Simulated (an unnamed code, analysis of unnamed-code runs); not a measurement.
## Li3As(101): segregation of Tl_Li

Question: does neutral Tl_Li prefer the (101) surface of Li3As or the inside, and by how much? The same defect is put at one site in each of several layers from the top towards the middle of one slab. Model: a cell of 48 host atoms with 1 Li taken out and 1 Tl put in.

Calculated with the unnamed code; plane-wave PAW DFT, PBEsol; a slab with vacuum, neutral defects.

## (1) Set-up

The cell holds 48 atoms: 35 Li, 12 As and 1 Tl. Its edges and angles: a = 8.683 Å, b = 8.879 Å, c = 23.000 Å, α = 90.0°, β = 90.0°, γ = 75.8°. It derives from Li3As (space group P6_3/mmc), repeated 2×1×1. Vacuum lies along c. Nearest the centre at fractional (0.699, 0.207, 0.646): Tl39 at 0.00 Å, Li42 at 2.49 Å, As48 at 2.51 Å, As24 at 2.52 Å, Li14 at 2.55 Å, Li38 at 2.55 Å, As46 at 2.60 Å, Li35 at 3.05 Å.

Structure file:

```xyz
48
Lattice="8.6829 0.0000 0.0000 2.1707 8.6099 0.0000 0.0000 0.0000 23.0000" Properties=species:S:1:pos:R:3
Li    2.1738    2.9773    9.4729
Li    2.1782    5.1293    7.5440
Li    4.3404    8.8270    7.7480
Li    4.3459    2.5883    5.6705
Li    4.3448    2.7163    8.1558
Li    4.3432    5.9990    9.1534
Li    4.3452    5.0278   12.6319
Li    4.3458    8.1261   10.3689
Li    4.3439    1.2983   10.8494
Li    2.1740    5.4171   10.7514
Li    2.1767    3.2407   12.1681
Li    2.1752    7.7231   12.2476
Li    2.1817    8.0050   15.4670
Li    4.3463    1.5365   13.5432
Li    2.1759    1.7966   14.8562
Li    4.3480    7.1516   13.8564
Li    4.3518    4.3057   15.2540
Li    2.1747    1.9392   17.3418
As    2.1739    2.6809    6.8844
As    2.1749    7.4732    9.1004
As    4.3457    3.8317   10.5059
As    2.1745    0.7048   12.4976
As    2.1758    5.6717   13.9083
As    4.3469    1.8370   16.1280
Li    6.5159    2.9608    9.4811
Li    6.5102    5.1185    7.5594
Li    8.6902    8.8222    7.7491
Li    8.6851    2.5688    5.6706
Li    8.6861    2.7414    8.1522
Li    8.6876    5.9966    9.1474
Li    8.6876    5.0327   12.6315
Li    8.6871    8.1211   10.3700
Li    8.6882    1.2969   10.8426
Li    6.5160    5.4130   10.7463
Li    6.5149    3.2432   12.1754
Li    6.5174    7.7186   12.2423
Li    6.5128    7.9932   15.4804
Li    8.6875    1.5522   13.5363
Tl    6.5174    1.7828   14.8586
Li    8.6870    7.1548   13.8624
Li    8.6872    4.3112   15.2528
Li    6.5186    1.9447   17.3424
As    6.5157    2.6742    6.8875
As    6.5156    7.4736    9.1036
As    8.6858    3.8328   10.5082
As    6.5175    0.7049   12.4955
As    6.5166    5.6710   13.9104
As    8.6880    1.8456   16.1251
```

The cell's shortest repeat is 8.7 Å.

## (2) The clean slab

The slab is cut stoichiometric, symmetric and without a dipole, at the in-plane lattice of the database's bulk structure, and all its atoms relax. Miller indices refer to pymatgen's conventional standard cell, whose axes can be ordered otherwise than in the space-group symbol.

File slab/input.yaml:

```yaml
crystal:
  lattice:
    - [4.341471, 0.0, 0.0]
    - [2.170736, 8.609921, 0.0]
    - [0.0, 0.0, 23.0]
  atoms:
    - { symbol: Li, position: [0.3151224, 0.3697552, 0.3897046] }
    - { symbol: Li, position: [0.1127959, 0.7744083, 0.3161743] }
    - { symbol: Li, position: [0.5143328, 0.9713344, 0.3409611] }
    - { symbol: Li, position: [0.780224, 0.4395521, 0.316451] }
    - { symbol: Li, position: [0.9135855, 0.1728291, 0.3649178] }
    - { symbol: Li, position: [0.6476943, 0.7046114, 0.3894279] }
    - { symbol: Li, position: [0.7197754, 0.5604491, 0.5367651] }
    - { symbol: Li, position: [0.5174489, 0.9651022, 0.4632349] }
    - { symbol: Li, position: [0.9189858, 0.1620283, 0.4880217] }
    - { symbol: Li, position: [0.184877, 0.630246, 0.4635116] }
    - { symbol: Li, position: [0.3182385, 0.363523, 0.5119783] }
    - { symbol: Li, position: [0.0523473, 0.8953053, 0.5364884] }
    - { symbol: Li, position: [0.1244285, 0.7511431, 0.6838257] }
    - { symbol: Li, position: [0.922102, 0.1557961, 0.6102954] }
    - { symbol: Li, position: [0.3236389, 0.3527222, 0.6350822] }
    - { symbol: Li, position: [0.58953, 0.8209399, 0.6105721] }
    - { symbol: Li, position: [0.7228915, 0.5542169, 0.6590389] }
    - { symbol: Li, position: [0.4570004, 0.0859992, 0.683549] }
    - { symbol: As, position: [0.378687, 0.2426259, 0.2916642] }
    - { symbol: As, position: [0.0492312, 0.9015375, 0.4142147] }
    - { symbol: As, position: [0.7833401, 0.4333199, 0.4387248] }
    - { symbol: As, position: [0.4538843, 0.0922315, 0.5612752] }
    - { symbol: As, position: [0.1879931, 0.6240138, 0.5857853] }
    - { symbol: As, position: [0.8585373, 0.2829254, 0.7083358] }
basis:
  ecutwfc: 420
  xc_grid: 2
hamiltonian:
  xc: pbesol
kpoints:
  mp_grid: { grid: [2, 2, 1] }
scf:
  occupations: { method: fermi_dirac, width: 0.01 }
  max_iter: 100
relax:
  f_tol: 0.01
  max_steps: 100
  random_displacement: { amplitude: 0.03, seed: 1912 }
output:
  forces: true
  eigenvalues: true
```

Started as:

```sh
$ dft run input.yaml --threads 4 --pin off --max-ram 15073MiB --backend cpu --events-out ev --progress --plain --runs-dir out
```

Numbers of over 12 decimals in the logs are rounded to 6 here.

Log:

```text
[... repeated set-up lines and file paths are left out, and long positions are rounded to six places ...]
The last accepted step is kept in <dir> (removed where the run ends without a failure and the disk answers)
Engine: dft, aarch64-unknown-linux-gnu
Pseudopotentials: kind: paw
Pseudopotential: Li, paw, valence charge 3, recommended cutoff 420 eV (normal), Li.paw
Pseudopotential: As, paw, valence charge 15, recommended cutoff 420 eV (normal), As.paw
Functional definition: PBEsol
  exchange = pbesol_x
  correlation = pbesol_c
Crystal: 24 atoms, lattice volume = 859.734 Å³
Basis set: ecut = 420 eV, 16779 PW (Γ), exchange–correlation on 60×120×320 points (8 copies of the dense FFT grid, shifted against one another)
Bands: 96, of which v1, the nominal top of the filled ones, is band 72 counted from 1 (71 counted from 0)
Symmetry: 1 space group operations
k-points: 4
Non-local potential: Li, projectors of the file, l = 0: 3, l = 1: 2, l = 2: 1
Non-local potential: As, projectors of the file, l = 0: 2, l = 1: 2, l = 2: 3, l = 3: 1
PAW form: soft (Blöchl's): semilocal exchange-correlation on the pseudo side does not see the compensation charge
PAW frozen core: As, regenerated for the run's functional, and the local potential with it (the file was generated under x = pbe(κ = 0.804, μ = 0.219515), c = pbe(β = 0.066725))
PAW one-centre angular grid: Li, 110 points (default); XC on 64 Gauss nodes
PAW one-centre angular grid: As, 590 points (default); XC on 64 Gauss nodes
Initial density: superposition of atomic densities (neutral atoms: chi_scale 0, normalization atom), corrected by the library's trained network
Initial wavefunctions: pseudopotential atomic-orbital guess
Functional: x = pbesol(κ = 0.804, μ = 0.123457), c = pbesol(β = 0.046)
SCF iter   1: F=—  HF=-32541.008950 eV  |F-HF|=—  |Δ(HF+E_count)|=         —  Δρ=4.80e-3  dr2=1.13e0  ethr=1.77e-3  ⟨swp⟩=8.8  Hψ=1811  notcnv=0  defer=39
preconditioner: auto → LDOS  [metal: Δε(μ)=0.012 eV  Ē_g=7.169 eV  σ=0.010 eV  W_gap=0.29  n_scr=134 (ndim 8)  ℏωp=8.8 eV  f_vac=0.479  D(μ)=52.56/eV (n_scr^D=538)  β→1.0]
SCF iter   2: F=—  HF=-32540.956079 eV  |F-HF|=—  |Δ(HF+E_count)|=   5.29e-2  Δρ=3.18e-3  dr2=3.90e-1  ethr=7.83e-4  ⟨swp⟩=2.5  Hψ=476  notcnv=0  defer=63
SCF iter   3: F=—  HF=-32540.944029 eV  |F-HF|=—  |Δ(HF+E_count)|=   1.21e-2  Δρ=1.84e-3  dr2=2.58e-1  ethr=2.71e-4  ⟨swp⟩=2.5  Hψ=547  notcnv=0  defer=64
SCF iter   4: F=—  HF=-32540.940801 eV  |F-HF|=—  |Δ(HF+E_count)|=   3.23e-3  Δρ=1.46e-3  dr2=1.57e-1  ethr=1.79e-4  ⟨swp⟩=1.2  Hψ=321  notcnv=0  defer=65
SCF iter   5: F=—  HF=-32540.934032 eV  |F-HF|=—  |Δ(HF+E_count)|=   6.77e-3  Δρ=9.09e-4  dr2=6.04e-2  ethr=1.09e-4  ⟨swp⟩=1.5  Hψ=327  notcnv=0  defer=65
[...]
SCF converged after 2 iterations
Free energy (F): -32544.013151 eV
Harris-Foulkes:  -32544.013151 eV  (|F-HF|=2.02e-8)
Internal energy: -32544.013151 eV  (E = F + TS)
E sigma→0 (E₀):  -32544.013151 eV
Fermi energy:    0.711139 eV
--- Per-component energies (eV) ---
  E_band       = -3802.623886
  E_kinetic    = 1020.844088
  E_local      = -73250.406130  (includes V_loc(G=0)·N_el)
  E_nonlocal   = -4604.214915
  E_hartree    = 36293.780412
  E_xc         = -664.232804
  E_vxc        = -725.138266  (∫ρ·V_xc dr)
  E_paw        = -11115.137049  (= ΣΔE_a)
  E_vpaw       = 1168.730596  (= ΣTr[D̂ρ^β])
  E_aug_tail   = 0.000313  (compensation charges beyond the density's cutoff)
  E_ewald      = 19769.554364
  E_core_change = 5.798572  (= ΣΔE_core)
  E_smearing   = -0.000000  (= −TS)
  E_closure    = -0.000000  (closes the sum)
  Σ components = -32544.013151   (vs F -32544.013151, Δ=0.00e0)
--- Forces (eV/Å), atoms counted from 1 ---
  atom   1  Li    -0.00007464     0.00580069     0.00177784
  atom   2  Li    -0.00031031    -0.00353389    -0.00124475
  atom   3  Li     0.00002560     0.00207482     0.00365540
  atom   4  Li     0.00000431     0.00295645    -0.00054407
  atom   5  Li     0.00006001     0.00081070     0.00358163
  atom   6  Li     0.00031882    -0.00001133     0.00086988
  atom   7  Li     0.00021911     0.00300561    -0.00091219
  atom   8  Li     0.00001644    -0.00296813     0.00118788
[...]
atom  21  As    -0.00015580    -0.00255897    -0.00484155
  atom  22  As    -0.00002549     0.00243797     0.00442367
  atom  23  As     0.00023379    -0.00282394     0.00289680
  atom  24  As    -0.00002742    -0.00220741    -0.00031565
  max |Σ_I F_I| component: 1.77e-5 eV/Å
--- Band table (eV) ---
  k-point 0: bands = ["-45.7814", "-45.7807", "-45.4964", "-45.4956", [... 88 left out ...] "4.8210", "5.0901", "5.1701", "5.2298"]
  k-point 1: bands = ["-45.7814", "-45.7807", "-45.4964", "-45.4956", [... 88 left out ...] "4.9827", "5.1146", "5.2164", "5.2592"]
  [... further k-points left out ...]
--- Relaxed structure (18 steps of the walk, 18 accepted, 0 SCFs on fresh bases) ---
  F+E_penalty+E_count = -32544.01315082 eV   max|allowed force component| = 5.800e-3 eV/Å
  atoms:
    - { symbol: Li, position: [0.329084, 0.343828, 0.413873] }
    - { symbol: Li, position: [0.207205, 0.587668, 0.333613] }
    - { symbol: Li, position: [0.489849, 1.022251, 0.337484] }
    - { symbol: Li, position: [0.854081, 0.293818, 0.249485] }
    - { symbol: Li, position: [0.847647, 0.306688, 0.355528] }
    - { symbol: Li, position: [0.649990, 0.701969, 0.400448] }
    - { symbol: Li, position: [0.711481, 0.578959, 0.549763] }
    - { symbol: Li, position: [0.527449, 0.947050, 0.450631] }
[...]
- { symbol: Li, position: [0.391448, 0.219071, 0.644903] }
    - { symbol: Li, position: [0.588966, 0.823993, 0.599982] }
    - { symbol: Li, position: [0.749181, 0.503550, 0.662910] }
    - { symbol: Li, position: [0.385002, 0.231961, 0.750951] }
    - { symbol: As, position: [0.348332, 0.305317, 0.302303] }
    - { symbol: As, position: [0.066847, 0.868253, 0.399283] }
    - { symbol: As, position: [0.778831, 0.444337, 0.455769] }
    - { symbol: As, position: [0.460182, 0.081593, 0.544638] }
    - { symbol: As, position: [0.172128, 0.657661, 0.601148] }
    - { symbol: As, position: [0.890753, 0.220460, 0.698134] }
```

Run time: 1.9 min. Hardware: 4 threads of Arm Neoverse V1, shared host; peak memory 1.9 GiB.

The steps of the relaxation:

```csv
step,energy less that of the first step (eV),largest force component (eV/Å)
1,0.0000,0.7896
2,-0.6138,0.3448
3,-0.9194,0.1643
4,-1.0719,0.1652
5,-1.2662,0.2367
6,-1.4806,0.3104
7,-1.7023,0.3461
8,-1.9775,0.3735
9,-2.2918,0.3838
10,-2.6088,0.3398
11,-2.8431,0.1398
12,-2.9748,0.0864
13,-3.0441,0.0415
14,-3.0544,0.1828
15,-3.0806,0.0260
16,-3.0807,0.0499
17,-3.0849,0.0058
18,-3.0849,0.0058
```

The atoms that moved most (Å, from the sites as typed, ahead of the random displacement, the mean shift of all atoms taken out):

```csv
atom,dx,dy,dz,length
Li4,0.000,-1.256,-1.545,1.991
Li18,0.000,1.255,1.545,1.991
Li2,0.000,-1.609,0.396,1.657
Li13,0.000,1.608,-0.395,1.656
Li15,0.000,-1.152,0.221,1.173
Li5,0.000,1.151,-0.221,1.172
Li1,0.000,-0.225,0.551,0.595
Li14,0.000,0.223,-0.550,0.594
```

The relaxed structure:

```xyz
24
Lattice="4.3415 0.0000 0.0000 2.1707 8.6099 0.0000 0.0000 0.0000 23.0000" Properties=species:S:1:pos:R:3
Li    2.1751    2.9603    9.5191
Li    2.1752    5.0598    7.6731
Li    4.3457    8.8015    7.7621
Li    4.3458    2.5298    5.7381
Li    4.3458    2.6406    8.1771
Li    4.3457    6.0439    9.2103
Li    4.3456    4.9848   12.6446
Li    4.3457    8.1540   10.3645
Li    4.3457    1.2910   10.8360
Li    2.1751    5.3981   10.8080
Li    2.1751    3.2375   12.1746
Li    2.1750    7.7393   12.2007
Li    2.1751    8.0766   15.3379
Li    4.3457    1.5662   13.4914
Li    2.1750    1.8862   14.8328
Li    4.3456    7.0945   13.7996
Li    4.3456    4.3355   15.2469
Li    2.1750    1.9972   17.2719
As    2.1750    2.6288    6.9530
As    2.1750    7.4756    9.1835
As    4.3458    3.8257   10.4827
As    2.1750    0.7025   12.5267
As    2.1749    5.6624   13.8264
As    4.3457    1.8981   16.0571
```

With the common shift taken out, atoms move by up to 1.99 Å from the bulk-cut sites, and by up to 1.55 Å along the normal.

On a dense mesh the slab's energy differs by 40 meV an atom, so the supercells take one more k-point along each vector.

## (3) Does the supercell reconstruct?

The clean supercell is relaxed from displaced atoms, since a reconstruction that only the larger cell allows would otherwise be counted to the defect.

File pristine.relax/input.yaml:

```yaml
crystal:
  lattice:
    - [8.682942, 0.0, 0.0]
    - [2.170736, 8.609921, 0.0]
    - [0.0, 0.0, 23.0]
  atoms:
    - { symbol: Li, position: [0.16454201, 0.34382825, 0.41387284] }
    - { symbol: Li, position: [0.10360232, 0.58766779, 0.33361318] }
    - { symbol: Li, position: [0.24492471, 1.02225059, 0.33748427] }
    - { symbol: Li, position: [0.42704067, 0.29381842, 0.24948472] }
[... 38 atom lines left out ...]
    - { symbol: As, position: [0.6741659, 0.30531741, 0.30230342] }
    - { symbol: As, position: [0.53342346, 0.868253, 0.39928322] }
    - { symbol: As, position: [0.88941541, 0.4443372, 0.45576855] }
    - { symbol: As, position: [0.73009081, 0.08159345, 0.54463781] }
    - { symbol: As, position: [0.58606413, 0.65766079, 0.60114752] }
    - { symbol: As, position: [0.94537658, 0.2204595, 0.6981336] }
basis:
  ecutwfc: 420
  xc_grid: 2
hamiltonian:
  xc: pbesol
kpoints:
  mp_grid: { grid: [2, 3, 1] }
scf:
  occupations: { method: fermi_dirac, width: 0.01 }
  max_iter: 100
output:
  forces: true
relax:
  f_tol: 0.015
  max_steps: 80
  random_displacement: { amplitude: 0.05, seed: 1921 }
```

Log:

```text
[...]
Crystal: 48 atoms, lattice volume = 1719.467 Å³
Basis set: ecut = 420 eV, 33591 PW (Γ), exchange–correlation on 120×120×320 points (8 copies of the dense FFT grid, shifted against one another)
Bands: 192, of which v1, the nominal top of the filled ones, is band 144 counted from 1 (143 counted from 0)
Symmetry: 1 space group operations
k-points: 4 of 6 (time reversal used)
[...]
SCF iter   1: F=—  HF=-65089.672768 eV  |F-HF|=—  |Δ(HF+E_count)|=         —  Δρ=1.51e-3  dr2=6.01e-2  ethr=1.77e-3  ⟨swp⟩=7.2  Hψ=3130  notcnv=0  defer=111
[...]
SCF iter   7: F=-65089.664036 eV  HF=-65089.664034 eV  |F-HF|=1.91e-6  |Δ(HF+E_count)|=   7.08e-6  Δρ=6.00e-6  dr2=2.39e-6  ethr=1.95e-9  ⟨swp⟩=4.0  Hψ=1936  notcnv=0
SCF 1 converged in 7 iterations: F = -65089.664036 eV  dr2 = 2.39e-6
[...]
- { symbol: Li, position: [0.354359, 0.584924, 0.549350] }
    - { symbol: Li, position: [0.264459, 0.944776, 0.450956] }
[...]
- { symbol: As, position: [0.172433, 0.312341, 0.299458] }
    - { symbol: As, position: [0.033402, 0.868946, 0.395804] }
    - { symbol: As, position: [0.389146, 0.446004, 0.456916] }
    - { symbol: As, position: [0.229890, 0.082822, 0.543510] }
    - { symbol: As, position: [0.085807, 0.659710, 0.604845] }
    - { symbol: As, position: [0.447196, 0.214323, 0.701352] }
[...]
- { symbol: Li, position: [0.698745, 0.208027, 0.646160] }
    - { symbol: Li, position: [0.792635, 0.831959, 0.602850] }
    - { symbol: Li, position: [0.875226, 0.501686, 0.663300] }
    - { symbol: Li, position: [0.694188, 0.226838, 0.754152] }
    - { symbol: As, position: [0.672670, 0.311561, 0.299590] }
    - { symbol: As, position: [0.533297, 0.868988, 0.395942] }
    - { symbol: As, position: [0.888953, 0.446126, 0.457014] }
    - { symbol: As, position: [0.730051, 0.082837, 0.543417] }
    - { symbol: As, position: [0.585755, 0.659629, 0.604936] }
    - { symbol: As, position: [0.946910, 0.215320, 0.701225] }
[key lines of the parts left out:]
SCF converged after 2 iterations
Free energy (F): -65089.924310 eV
Fermi energy:    0.716341 eV
```

It took 2.6 min on 4 threads; peak memory 4.5 GiB.

Atoms end at most 0.17 Å from the small cell's positions, with the small cell's period kept: the change of k-points moves them, and the defects are built on these positions.

[end of part 1 of 2]

[Logs are printed without paths, hosts, clocks, repeated set-up lines and the standing remarks that a program may print on its own settings, such as how far it seeks lower states.]

[Hosts, paths, dates, database ids (printed as entryN), source tags and the programs' standing remarks are cut or masked in the printed files.]

[Maps of the electrostatic potential energy from the unnamed code leave out the sawtooth potential of an applied field or a dipole correction, so their vacuum need not be flat.]
